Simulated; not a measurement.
Level of theory: DFT PBE, scalar-relativistic, plane waves, PAW, and for the lanthanide a 4f-in-core norm-conserving potential. All cells share a 690 eV cutoff and Γ-centred k meshes spaced at most about 0.3 Å⁻¹ (about 0.25 or finer for metals, 2π included). No spin polarisation.

Each guess is relaxed in cell and atoms at zero pressure, on a coarse mesh first where it starts far from rest and then on a converged one. The steps can't lower the symmetry of the start, but it can rise. Energies are static (0 K, no zero-point motion).

Two unrelaxed guesses for Tm3BF:

Guess 1.

```
CELL_PARAMETERS angstrom
4.60132 0.00000 0.00000
0.00000 4.60132 0.00000
0.00000 0.00000 4.60132
ATOMIC_POSITIONS crystal
Tm 0.00000 0.50000 0.50000
Tm 0.50000 0.00000 0.50000
Tm 0.50000 0.50000 0.00000
B 0.50000 0.50000 0.50000
F 0.00000 0.00000 0.00000
```

Guess 2.

```
CELL_PARAMETERS angstrom
4.46039 0.00000 0.00000
0.00000 4.46039 0.00000
0.00000 0.00000 4.46039
ATOMIC_POSITIONS crystal
Tm 0.50000 0.00000 0.00000
Tm 0.00000 0.50000 0.00000
Tm 0.00000 0.00000 0.50000
B 0.50000 0.50000 0.50000
F 0.00000 0.00000 0.00000
```

Question: Which guess leads to the lower structure, and by how much?

Answer: Guess 1 ends lower, by 40 meV/atom. Guess 1: Pm-3m at 19.5 Å³/atom → Pm-3m (antiperovskite type) at 24.0 Å³/atom; Guess 2: Pm-3m at 17.7 Å³/atom → Pm-3m (antiperovskite type) at 18.8 Å³/atom. Counting B or Tm atoms around F (for each partner element, those within 1.25 times its shortest distance or 1.15 times the sum of covalent radii, where it is the nearest in units of that sum or under 1.3; the shortest distance is added where it exceeds 1.18 times the sum of covalent radii), the end of guess 1 has F 12 from 3.5 Å and the end of guess 2 has F 6. End of guess 1. Conventional cell: a = 4.932 Å. Around Tm lie 2 B at 2.47 Å, 4 F at 3.49 Å and 8 Tm at 3.49 Å; around B lie 6 Tm at 2.47 Å; F has 12 Tm at 3.49 Å (long against the sum of covalent radii). End of guess 2. Conventional cell: a = 4.547 Å. Tm is surrounded by 2 F at 2.27 Å, 4 B at 3.21 Å and 8 Tm at 3.21 Å; B is surrounded by 12 Tm at 3.21 Å; F has 6 Tm at 2.27 Å.

Ends held by symmetry can be saddle points. Neither end is the lowest form computed: that has space group P4/mmm (No. 123) and lies 0.53 eV/atom below the better end. Some structure types and database cells were kept out of the candidates from the start, so a known form may be missing.

The lanthanide is trivalent by construction, without f bands, f moments or other valences.
